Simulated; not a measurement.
RuSe2, settings compared

Launch command:

```bash
dft run input.yaml --threads 1 --pin off --max-ram 2560MiB --backend cpu --events-out ev --progress --plain --runs-dir out
```

Input:

```yaml
crystal:
  lattice:
    - [5.720211, 0.0, 0.0]
    - [0.0, 5.657899, 0.0]
    - [-0.480572, 0.0, 4.109492]
  atoms:
    - { symbol: Ru, position: [0.0, 0.0, 0.0] }
    - { symbol: Ru, position: [0.5, 0.5, 0.5] }
    - { symbol: Se, position: [0.3, 0.3, 0.044] }
    - { symbol: Se, position: [0.2, 0.8, 0.456] }
    - { symbol: Se, position: [0.7, 0.7, 0.956] }
    - { symbol: Se, position: [0.8, 0.2, 0.544] }
  symmetry: { tolerance: 0.0003 }
kpoints:
  mp_grid: { grid: [3, 3, 5], shift: [0, 0, 0] }
magnetization:
  spin_polarized: false
scf:
  occupations: { method: fermi_dirac }
hamiltonian:
  pseudopotentials: { kind: paw }
  xc: pbesol
basis:
  ecutwfc: 420
output:
  forces: true
  stress: true
  eigenvalues: true
```

Origin of the cell: a known structure type with other elements, at an estimated volume, so it need not be a known compound.

The smearing width isn't typed, so it takes its default of 0.1 eV.

Output of this run (shortened):

```
Pseudopotentials: kind: paw
Pseudopotential: Ru, paw, valence charge 16, recommended cutoff 420 eV (normal), Ru.paw
Pseudopotential: Se, paw, valence charge 16, recommended cutoff 420 eV (normal), Se.paw
Functional definition: PBEsol
  exchange = pbesol_x
  correlation = pbesol_c
Crystal: 6 atoms, lattice volume = 133.001 Å³
Basis set: ecut = 420 eV, 2623 PW (Γ), exchange–correlation on 80×80×60 points (8 copies of the dense FFT grid, shifted against one another)
Bands: 58, of which v1, the nominal top of the filled ones, is band 48 counted from 1 (47 counted from 0)
Symmetry: 4 space group operations
Space group: P21/c (ITA 14), of the structure as read, at distance tolerance 1.5e-3 Å
k-points: 16 of 45
[… 4 lines left out …]
Initial density: superposition of atomic densities (neutral atoms: chi_scale 0, normalization atom), corrected by the library's trained network
Functional: x = pbesol(κ = 0.804, μ = 0.123457), c = pbesol(β = 0.046)
SCF iter   1: F=—  HF=-33329.197608 eV  Δρ=9.03e-3  dr2=1.48e-1  defer=1
SCF iter   2: F=—  HF=-33329.184508 eV  Δρ=4.25e-3  dr2=1.91e-2  defer=18
SCF iter   3: F=—  HF=-33329.180480 eV  Δρ=8.43e-4  dr2=8.06e-4  defer=18
SCF iter   4: F=—  HF=-33329.180217 eV  Δρ=1.44e-4  dr2=3.05e-5  defer=18
SCF iter   5: F=—  HF=-33329.180253 eV  Δρ=4.10e-5  dr2=2.99e-6  defer=18
SCF iter   6: F=—  HF=-33329.180253 eV  Δρ=1.06e-5  dr2=1.13e-7  defer=18
SCF iter   7: F=-33329.180253 eV  HF=-33329.180253 eV  Δρ=2.40e-6  dr2=8.62e-9
SCF 1 converged in 7 iterations: F = -33329.180253 eV  dr2 = 8.62e-9
SCF converged after 7 iterations
Free energy (F): -33329.180253 eV
Harris-Foulkes:  -33329.180253 eV  (|F-HF|=5.34e-9)
Internal energy: -33329.029103 eV  (E = F + TS)
E sigma→0 (E₀):  -33329.104678 eV
Entropy (-TS):   -0.151150 eV (-25.192 meV/atom)
Fermi energy:    10.286705 eV
--- Per-component energies (eV) ---
  E_band       = -1928.690221
  E_kinetic    = 1495.841393
  E_local      = -13587.397640  (includes V_loc(G=0)·N_el)
  E_nonlocal   = -1672.096268
  E_hartree    = 6139.713725
  E_xc         = -786.157940
  E_vxc        = -861.813105  (∫ρ·V_xc dr)
  E_paw        = -14275.671730  (= ΣΔE_a)
  E_vpaw       = 417.349113  (= ΣTr[D̂ρ^β])
  E_aug_tail   = -0.002735  (compensation charges beyond the density's cutoff)
  E_ewald      = -10647.798303
  E_core_change = 4.540394  (= ΣΔE_core)
  E_smearing   = -0.151150  (= −TS)
  Σ components = -33329.180253   (vs F -33329.180253, Δ=0.00e0)
--- Forces (eV/Å), atoms counted from 1 ---
  atom   1  Ru    -0.000000     0.000000     0.000000
  atom   2  Ru     0.000000     0.000000    -0.000000
  atom   3  Se     0.355629     0.246779    -1.154231
  atom   4  Se    -0.355629     0.246779     1.154231
  atom   5  Se    -0.355629    -0.246779     1.154231
  atom   6  Se     0.355629    -0.246779    -1.154231
  max |Σ_I F_I| component: 4.44e-16 eV/Å
--- Stress (GPa, compression-positive) ---
       -5.015828      -0.000000       7.804203
       -0.000000      -3.726364      -0.000000
        7.804204      -0.000000      -8.680635
  P = ⅓ Tr σ = -5.8076 GPa (-58.076 kbar)
```

The same input was run again with these changes:

1. `basis.xc_grid` default → 3; `scf.algorithm` default → direct_min; `scf.occupations.method` fermi_dirac → methfessel_paxton; `scf.occupations.width` default → 0.001
2. `kpoints.mp_grid.grid` [3, 3, 5] → [4, 4, 6]
3. `hamiltonian.xc` pbesol → rpbe
4. `total_charge` default → -4; `scf.max_iter` default → 60

```json
{"run": "base", "end": "converged", "SCF iterations": "7", "P (GPa)": "-5.81", "max force component (eV/Å)": "1.154", "moment (μB)": "–", "ΔE(σ→0) (meV/atom)": "0"}
{"run": "1", "end": "converged", "SCF iterations": "8", "P (GPa)": "-5.91", "max force component (eV/Å)": "1.133", "moment (μB)": "–", "ΔE(σ→0) (meV/atom)": "-1.88"}
{"run": "2", "end": "converged", "SCF iterations": "6", "P (GPa)": "-5.81", "max force component (eV/Å)": "1.189", "moment (μB)": "–", "ΔE(σ→0) (meV/atom)": "-0.85"}
{"run": "3", "end": "converged", "SCF iterations": "7", "P (GPa)": "0.82", "max force component (eV/Å)": "1.314", "moment (μB)": "–", "ΔE(σ→0) (meV/atom)": "–"}
{"run": "4", "end": "converged", "SCF iterations": "10", "P (GPa)": "–", "max force component (eV/Å)": "1.502", "moment (μB)": "–", "ΔE(σ→0) (meV/atom)": "–"}
```

Energies are compared only where functional, datasets, charge and starting cell are the same.

Not properties of the system: run 4 (a charge that the system can't hold).

Caveats of the base run: no moments, though an odd count or open d shells may carry them; the k mesh is coarse if the cell is a metal.

Run 3: forces of this functional can be a tenth off on datasets made under PBE.
Run 4: charged cell with a uniform background, whose pressure depends on convention.

The base run ran for 6 s on 1 thread of Arm Neoverse V2, on a shared host, peak memory 0.41 GiB, from the program's own first density.
